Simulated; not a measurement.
Calculated quadrupolar parameters for Ta2C

The cell is a structure deposited in the COD, ions relaxed with PBE at fixed cell.

```yaml
crystal:
  lattice:
    - [3.10590, 0.00000, 0.00000]
    - [-1.55295, 2.68979, 0.00000]
    - [0.00000, 0.00000, 4.94640]
  atoms:
    - { symbol: Ta, position: [0.33333, 0.66667, 0.25352] }
    - { symbol: Ta, position: [0.66667, 0.33333, 0.74648] }
    - { symbol: C, position: [0.00000, 0.00000, 0.00000] }
```

Atoms are numbered from 1 in the order listed; like atoms form one site, named after its first atom.

Level of theory: DFT, r2SCAN, plane waves and PAW, scalar-relativistic, 500 eV cutoff, Γ-centred 17×17×10 k-points, Fermi–Dirac smearing 0.05 eV.

Conventions: |V_zz| ≥ |V_yy| ≥ |V_xx|, η = (V_xx − V_yy)/V_zz, C_Q = eQV_zz/h.

¹⁸¹Ta: I = 7/2, Q = 3170 mb. Quadrupole moments are those of Pyykkö's year-2017 table.

(1) What field gradients does the calculation give at each kind of site?

Answers

(1) 

```tsv
site	atoms (order as listed)	first shell	V_xx, V_yy, V_zz (10²¹ V/m²)	η	C_Q (MHz)
Ta	1, 2	3 C at 2.19 Å	4.09, 4.09, -8.17	0.00	-627
C	3	6 Ta at 2.19 Å	-0.007, -0.007, 0.014	0.00	–
```

An axis of threefold or higher order runs through Ta and C, so V_zz lies along it and η is zero.

C has no stable isotope with a ground-state quadrupole moment in the table, so no C_Q is given.

With no gap above 0.1 eV, as in a metal, the gradients converge slowly in k; expect changes of a tenth or more on a denser mesh. Without spin–orbit coupling the gradients at and beside Ta can be off by some per cent, at some sites by more. With these PAW files V_zz is typically within 2 to 3 % of all-electron values, but misses above 10 % occur on Ta.

Hardware: 1 thread of Intel Xeon Platinum 8259CL CPU @ 2.50GHz (Skylake/Cascade Lake) (x86_64; 16 cores open to the job, memory cap 3.0 GiB, no GPU), a shared host with a load of 0.7 a core. Wall time 42 s, CPU time 42 s, peak memory 0.65 GiB.
